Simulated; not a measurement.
# Forms of SnP2: one energy to predict

Computed with DFT PBE, scalar-relativistic, plane waves, PAW. Settings: cutoff 420 eV, Γ-centred meshes spaced at most about 0.3 Å⁻¹, and about 0.25 Å⁻¹ or finer for metals (2π included), Gaussian smearing. No spin polarisation.

These are static total energies at zero pressure. Rows are sorted by volume; energies count from the lowest form computed. Coordination counts P atoms around Sn (those within 1.25 times the shortest such distance or 1.15 times the sum of covalent radii; a plus sign parts nearer from farther groups; the shortest distance is added where it is long for a bond).

```
row                  form    source  atoms       coordination  V (Å³/atom)  gap on mesh (eV)  ΔE (meV/atom)
  1                  Imma  invented      6             Sn 4+4         21.0                 0            253
  2              P6_3/mmc  invented      6  Sn 6+2 from 3.3 Å         21.1                 0              ?
  3  marcasite type, Pnnm  invented      6               Sn 6         22.4                 0              0
  4  fluorite type, Fm-3m  invented      3               Sn 8         22.5                 0            617
  5              I4_1/amd  invented      6    Sn 4 from 3.1 Å         22.6                 0            241
  6                  R-3m  invented      3               Sn 6         23.7                 0             79
```

The cell of row 2:

```yaml
crystal:
  lattice:
    - [3.29382, 0.00000, 0.00000]
    - [-1.64691, 2.85253, 0.00000]
    - [0.00000, 0.00000, 13.44893]
  atoms:
    - { symbol: Sn, position: [0.33333, 0.66667, 0.25000] }
    - { symbol: Sn, position: [0.66667, 0.33333, 0.75000] }
    - { symbol: P, position: [0.33333, 0.66667, 0.54768] }
    - { symbol: P, position: [0.66667, 0.33333, 0.04768] }
    - { symbol: P, position: [0.33333, 0.66667, 0.95232] }
    - { symbol: P, position: [0.66667, 0.33333, 0.45232] }
```

Question: Estimate the missing energy, and say where the row ranks.

Answer: 118 meV/atom, which puts it above row 6 and below row 5. Counting P atoms around Sn, row 2 has Sn 6+2 from 3.3 Å and the lowest form (row 3) has Sn 6. Row 2 holds P–P nets (shortest 2.29 Å); the lowest form (row 3) holds P–P pairs (shortest 2.14 Å).

An observed structure of this formula, if there is one, may be missing.

Cells relaxed within their symmetry can be saddle points. Some candidate types were left out of the draw beforehand, so a known form may be missing.
